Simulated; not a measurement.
Method: DFT PBE, scalar-relativistic, plane waves, PAW. All cells share a 420 eV cutoff and Γ-centred k meshes spaced about 0.3 Å⁻¹ or finer (0.25 for metals, 2π included). No spin polarisation.

Relaxed forms of Be3CdS4:

Cell 1.

```
CELL_PARAMETERS angstrom
3.58664 0.00000 0.00000
-1.79332 3.10612 0.00000
0.00000 0.00000 12.18324
ATOMIC_POSITIONS crystal
Be 0.00000 0.00000 0.74803
Be 0.33333 0.66667 0.97762
Be 0.33333 0.66667 0.51996
Cd 0.00000 0.00000 0.23937
S 0.00000 0.00000 0.03341
S 0.00000 0.00000 0.57550
S 0.33333 0.66667 0.34923
S 0.33333 0.66667 0.80488
```

Cell 2.

```
CELL_PARAMETERS angstrom
3.57264 0.00000 0.00000
0.00000 3.57264 0.00000
0.00000 0.00000 10.59764
ATOMIC_POSITIONS crystal
Be 0.50000 0.50000 0.27586
Be 0.00000 0.00000 0.50000
Be 0.50000 0.50000 0.72414
Cd 0.00000 0.00000 0.00000
S 0.50000 0.00000 0.16712
S 0.50000 0.00000 0.61177
S 0.00000 0.50000 0.38823
S 0.00000 0.50000 0.83288
```

Cell 3.

```
CELL_PARAMETERS angstrom
7.26170 0.00000 0.00000
0.00000 6.24968 0.00000
0.00000 0.00000 5.94462
ATOMIC_POSITIONS crystal
Be 0.50000 0.81517 0.99951
Be 0.74951 0.33926 0.99921
Be 0.25049 0.33926 0.99921
Be 0.00000 0.18483 0.49951
Be 0.24951 0.66074 0.49921
Be 0.75049 0.66074 0.49921
Cd 0.50000 0.16168 0.50437
Cd 0.00000 0.83832 0.00437
S 0.50000 0.78358 0.35755
S 0.77848 0.35284 0.35673
S 0.22152 0.35284 0.35673
S 0.50000 0.15400 0.92669
S 0.00000 0.21643 0.85755
S 0.27847 0.64716 0.85673
S 0.72152 0.64716 0.85673
S 0.00000 0.84600 0.42669
```

Their energies and Kohn–Sham gaps, in order of energy:

```csv
row,ΔE (meV/atom),gap on mesh (eV)
a,0,3.22
b,16,2.83
c,67,1.92
```

Question: Which row belongs to which cell?

Answer: Row a is cell 3, row b is cell 2, row c is cell 1. Counting S atoms around Be and Cd (those within 1.25 times the shortest such distance or 1.15 times the sum of covalent radii, 1.27 where that leaves under three): cell 1 (P3m1, 17.0 Å³/atom) has Be 4, Cd 4; cell 2 (P-4m2, 16.9 Å³/atom) has Be 4, Cd 4; cell 3 (Pmn2_1, 16.9 Å³/atom) has Be 4, Cd 4.

Gaps are read on each cell's k mesh and can be smaller between its points; Kohn–Sham gaps at this level usually fall short of measured ones. With atoms moved at random, cell 2 and cell 3 came back. Cell 1 had no clear such test and can be a saddle point.

Wall time of the runs, where recorded: PBE cell relaxation (3 runs, 8 to 16 atoms), 63 s to 4 min each on one thread; PBE phonon run, 14 min on 3 threads. They ran on AMD EPYC 7R43 (Zen 3). Launch command of the longest: `dft run input.yaml --threads 3 --pin off --max-ram 7680MiB --backend cpu --events-out ev --progress --plain --runs-dir out`. This isn't a like-for-like benchmark. The hosts were shared, so the times are rough. The program was a development build.
